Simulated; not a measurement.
PbSO₃: relaxed-ion elastic tensor

All numbers below come from DFT PBE, scalar-relativistic, plane waves, PAW. Cutoff 420 eV, 6×4×4 k-points (Γ-centred), fixed occupations. No spin polarisation.

Relaxed structure:
```yaml
crystal:
  lattice:
    - [4.56989, 0.00000, 0.05021]
    - [0.00000, 5.42038, 0.00000]
    - [-1.96625, 0.00000, 6.23421]
  atoms:
    - { symbol: Pb, position: [0.36260, 0.75000, 0.71860] }
    - { symbol: Pb, position: [0.63740, 0.25000, 0.28140] }
    - { symbol: S, position: [0.91408, 0.25000, 0.82478] }
    - { symbol: S, position: [0.08592, 0.75000, 0.17522] }
    - { symbol: O, position: [0.26564, 0.25000, 0.87059] }
    - { symbol: O, position: [0.80371, 0.02503, 0.67283] }
    - { symbol: O, position: [0.80371, 0.47497, 0.67283] }
    - { symbol: O, position: [0.73436, 0.75000, 0.12941] }
    - { symbol: O, position: [0.19629, 0.52503, 0.32717] }
    - { symbol: O, position: [0.19629, 0.97497, 0.32717] }
```

The cell was found from a proposed guess, not taken from experiment. Spin–orbit coupling is left out, which matters for heavy elements.

Question: Give the relaxed-ion elastic constants (GPa, Voigt order xx yy zz yz xz xy, on the Cartesian axes of the cell above).

Answer:
```
81.4 36.4 27.1  0.0  8.0  0.0
36.3 88.6 25.3  0.0  3.4  0.0
27.2 25.2 78.7  0.0 15.6  0.0
 0.0  0.0  0.0 12.4  0.0  6.0
 8.0  3.4 15.7  0.0 18.7  0.0
 0.0  0.0  0.0  6.0  0.0  6.8
```

Question: Is the crystal stable against homogeneous strain?

Answer: Yes: the least eigenvalue of the tensor is 3.0 GPa.

Question: And the moduli of a polycrystal (Hill averages)?

Answer: B = 44 GPa, G = 14 GPa, E = 37 GPa, ν = 0.36.

Run time: the PBE elastic-constant run behind this (10 atoms in its input) took 29 min of wall time on one thread of Intel Xeon Platinum 8488C (Sapphire Rapids), with a peak memory of 0.74 GiB. The command was `dft run input.yaml --threads 1 --pin off --max-ram 2560MiB --backend cpu --events-out ev --progress --plain --runs-dir out`. The host was shared, and the program was a development build.
